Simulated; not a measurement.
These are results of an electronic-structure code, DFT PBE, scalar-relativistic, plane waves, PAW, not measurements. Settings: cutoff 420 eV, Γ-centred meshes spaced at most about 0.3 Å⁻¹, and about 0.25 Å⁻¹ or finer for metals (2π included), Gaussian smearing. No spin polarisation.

Each guess is relaxed in cell and atoms at zero pressure, on a coarse mesh first where it starts far from rest and then on a converged one. The steps can't lower the symmetry of the start, but it can rise. Energies are static (0 K, no zero-point motion).

Two unrelaxed guesses for TaBr3F2:

Guess 1.

```yaml
crystal:
  lattice:
    - [3.67065, 0.00000, 0.00000]
    - [0.00000, 3.67065, 0.00000]
    - [0.00000, 0.00000, 9.17497]
  atoms:
    - { symbol: Ta, position: [0.50000, 0.50000, 0.16816] }
    - { symbol: Br, position: [0.00000, 0.00000, 0.66665] }
    - { symbol: Br, position: [0.00000, 0.00000, 0.33671] }
    - { symbol: Br, position: [0.50000, 0.50000, 0.83578] }
    - { symbol: F, position: [0.00000, 0.00000, 0.98798] }
    - { symbol: F, position: [0.50000, 0.50000, 0.50472] }
```

Guess 2.

```yaml
crystal:
  lattice:
    - [2.95788, 1.70773, 4.67177]
    - [-2.95788, 1.70773, 4.67177]
    - [0.00000, -3.41546, 4.67177]
  atoms:
    - { symbol: Ta, position: [0.50000, 0.50000, 0.50000] }
    - { symbol: Br, position: [0.00000, 0.50000, 0.50000] }
    - { symbol: Br, position: [0.50000, 0.50000, 0.00000] }
    - { symbol: Br, position: [0.50000, 0.00000, 0.50000] }
    - { symbol: F, position: [0.12491, 0.12491, 0.12491] }
    - { symbol: F, position: [0.87509, 0.87509, 0.87509] }
```

Question: Do they relax into the same structure? If not, which is lower?

Answer: No. Guess 2 ends lower, by 0.47 eV/atom. Guess 1: P4mm at 20.6 Å³/atom → P4mm at 23.7 Å³/atom; Guess 2: R-3m at 23.6 Å³/atom → R-3m at 26.2 Å³/atom. Counting Br or F atoms around Ta (for each partner element, those within 1.25 times its shortest distance or 1.15 times the sum of covalent radii, where it is the nearest in units of that sum or under 1.3; a plus sign parts groups by distance over the sum of covalent radii), the end of guess 1 has Ta 6 and the end of guess 2 has Ta 2+6. End of guess 1. Conventional cell: a = 3.538 Å, c = 11.361 Å. Around Ta lie 1 F at 2.03 Å, 1 Br at 2.43 Å, 4 F at 2.72 Å and 4 Br at 2.83 Å; Br on its first site has 4 Br at 3.54 Å (long against the sum of covalent radii); F on its first site has 1 Br at 2.41 Å, 4 Ta at 2.72 Å and 4 Br at 2.84 Å; 3 more sites not described. End of guess 2. Conventional cell: a = 9.324 Å, c = 6.255 Å. Around Ta lie 2 F at 1.87 Å and 6 Br at 2.89 Å; Br has 2 F at 2.81 Å and 2 Ta at 2.89 Å; F is surrounded by 1 Ta at 1.87 Å, 1 F at 2.52 Å and 3 Br at 2.81 Å.

Ends held by symmetry can be saddle points. Weakly bound directions are ill-defined at this level, which has no dispersion term (P4mm), and this can change margins and order among such cells. Spin–orbit coupling, which can matter for Ta, is left out.
